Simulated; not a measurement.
Method: DFT PBE, scalar-relativistic, plane waves, PAW. Plane waves to 420 eV, an 8×8×4 mesh through Γ for the 8-atom cell and 0.02 eV Gaussian smearing; no spin polarisation.

Formation energies are uncorrected and count from the elements' standard states at the same level.

Question: Propose a candidate for a tetragonal semiconductor that holds Zn and 2 more elements, with a gap near 1.6 eV, a formation energy near −0.71 eV/atom and about 22 Å³ per atom, in a cell of 8 atoms.

Answer: BeZn₃Se₄, space group P-4m2 (No. 115). Around Be lie 4 Se at 2.31 Å; around Zn on a site of symmetry -4m2 lie 4 Se at 2.46 Å; around Zn on a site of symmetry 2mm lie 4 Se at 2.46–2.47 Å; Se on its first site is surrounded by 4 Zn at 2.46 Å; 1 more site not described.

```cif
data_structure
_symmetry_space_group_name_H-M 'P 1'
_symmetry_Int_Tables_number 1
_cell_length_a 3.9407
_cell_length_b 3.9407
_cell_length_c 11.2826
_cell_angle_alpha 90.000
_cell_angle_beta 90.000
_cell_angle_gamma 90.000
_cell_volume 175.21
loop_
_atom_site_label
_atom_site_type_symbol
_atom_site_fract_x
_atom_site_fract_y
_atom_site_fract_z
_atom_site_occupancy
Be1 Be 0.00000 0.00000 0.50000 1
Zn1 Zn 0.00000 0.00000 0.00000 1
Zn2 Zn 0.50000 0.50000 0.26187 1
Zn3 Zn 0.50000 0.50000 0.73813 1
Se1 Se 0.50000 0.00000 0.13096 1
Se2 Se 0.00000 0.50000 0.39394 1
Se3 Se 0.50000 0.00000 0.60606 1
Se4 Se 0.00000 0.50000 0.86904 1
```

- Volume per atom: 21.90 Å³
- Density: 4.94 g/cm³
- Formation energy: −0.710 eV/atom
- Gap on the 8×8×4 mesh of the 8-atom cell: 1.63 eV

The structure comes from a generated guess, relaxed at this level; another structure or a mixture of phases may lie lower. The answer needn't be unique; the calculation gave this one.

Kohn–Sham gaps at this level usually fall short of measured ones. The reference form of Se is held partly by dispersion forces, which this level lacks. A structure relaxed within its symmetry needn't be a true minimum.

Wall times with 8 atoms in the input, where recorded: PBE single point, 13 s; PBE cell relaxation (2 runs), 58 s to 3.4 min each. They ran on one thread of AMD EPYC 7R43 (Zen 3). Launch command: `dft run input.yaml --threads 1 --pin off --max-ram 2560MiB --backend cpu --events-out ev --progress --plain --runs-dir out`. Each time covers all that its run computed. The hosts were shared, so the times are rough. The program was a development build.
